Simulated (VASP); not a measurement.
# Cd: free atom by spin multiplicity

Cd, atom in box, 1 atom in the cell. LDA, fixed spin multiplicity; PAW potentials Cd (LDA set).

Vacuum (Å): 15.

## Input

INCAR.step1:
```
ALGO     = All            # electronic algorithm
EDIFF    = 1E-5           # SCF threshold, eV
ENCUT    = 700            # plane-wave cutoff, eV
GGA      = CA             # functional
ISMEAR   = 0              # smearing method
ISPIN    = 2              # spin polarisation
ISYM     = 0            
LASPH    = True           # aspherical terms in the spheres
LCHARG   = False          # write CHGCAR
LMAXMIX  = 4              # l up to which the mixer works
LORBIT   = 11             # projections on sites
LREAL    = False          # projectors in reciprocal space
LWAVE    = False          # write WAVECAR
MAGMOM   = 0              # initial moments
NBANDS   = 16             # bands
NELM     = 70             # most SCF steps
NUPDOWN  = 0              # fixed moment
PREC     = Accurate       # precision mode
SIGMA    = 0.002          # smearing width, eV
VOSKOWN  = 1             
```

INCAR.step2, as INCAR.step1 but for:
```
- MAGMOM = 0
- NUPDOWN = 0
+ MAGMOM = 2
+ NUPDOWN = 2
```

INCAR.step3 changes the same tags again: MAGMOM = 4; NUPDOWN = 4.

KPOINTS:
```
k-points
0
Gamma
  1 1 1
```

POSCAR:
```
Cd
1.0
   15.0000000000      0.0000000000      0.0000000000
    0.0000000000     15.3000000000      0.0000000000
    0.0000000000      0.0000000000     15.6000000000
Cd
1
Direct
    0.5000000000      0.5000000000      0.5000000000
```

Commands (each step's output is kept before the next begins):
```
cat potpaw_LDA.64/Cd/POTCAR > POTCAR
cp INCAR.step1 INCAR
mpirun -np 4 vasp_gam > vasp.out
rm WAVECAR CHG
cp INCAR.step2 INCAR
mpirun -np 4 vasp_gam > vasp.out
rm WAVECAR CHG
cp INCAR.step3 INCAR
mpirun -np 4 vasp_gam > vasp.out
```

## Result

- Unpaired electrons plus one, at the lowest energy: 1
- Energy of the lowest multiplicity (eV, against VASP's reference atom): 0.00

Energy by multiplicity:

| Unpaired electrons plus one | Energy (eV) | Whole occupations |
|---|---|---|
| 1 | 0.000 | yes |
| 3 | 4.203 | yes |
| 5 | 16.775 | no |

Limits: A fixed number of unpaired electrons doesn't make a pure spin state.

VASP 6.6.1 took 325 s on 4 cores (AMD EPYC 9R45 (Zen 5)), a shared host.
